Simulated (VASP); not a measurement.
A run of VASP 6.6.1 is set up as follows.

The input INCAR:

```
SYSTEM = GaSb
PREC = Accurate
ENCUT = 500
EDIFF = 1E-6
ISMEAR = 0
SIGMA = 0.05
LREAL = .False.
LASPH = .True.
NELM = 120
ALGO = Normal
ISIF = 2
LWAVE = .False.
LCHARG = .True.
GGA = RE
IVDW = 13
LELF = .True.
LVHAR = .True.
NBANDS = 16
GGA_COMPAT = .False.
```

File KPOINTS:

```
Automatic mesh
0
Gamma
  6 6 6
  0 0 0
```

The input POSCAR:

```
GaSb
1.0
    0.0000000000      3.0455272777      3.0455272777
    3.0455272777      0.0000000000      3.0455272777
    3.0455272777      3.0455272777      0.0000000000
Ga Sb
1 1
Direct
    0.0000000000      0.0000000000      0.0000000000
    0.7500000000      0.7500000000      0.7500000000
```

Potentials or basis: VASP PAW PBE potentials, release 64 (Ga_d, Sb).

Launch:

```bash
$ cat potpaw_PBE.64/Ga_d/POTCAR potpaw_PBE.64/Sb/POTCAR > POTCAR
$ mpirun -np 1 vasp_std > vasp.out
```

Question: Estimate the dispersion energy per atom.

Answer: -0.671 eV.

Question: Predict the pressure.

Answer: 0.1 GPa.

Question: Predict the band gap on the k mesh.

Answer: 0.20 eV.

Caveat: semilocal functionals underestimate gaps, and a narrow one can read as zero; the PAW data sets were made with another functional, which shifts forces and pressure a little; spin-orbit coupling is left out, which moves the levels of the heavy elements.

**Experimental background.**

From a printed reference work, data compilation, for a bulk crystal of GaSb at 4.2 K: band gap 0.811 eV (direct).

A measured gap of GaSb is 0.811 eV (direct; 4.2 K; a printed reference work, data compilation); the calculated 0.20 eV misses it by -0.61 eV. Spin-orbit coupling on Ga, Sb is left out. The value is that of revPBE+D4 on a finite k mesh, which can miss the band edges, without temperature or zero-point motion. Semilocal functionals fall short of measured gaps as a rule.

The revPBE+D4 single point behind this (2 atoms in its input) took 18 s (wall time) on one MPI rank of Intel Xeon 8481C. The host was shared with other jobs.
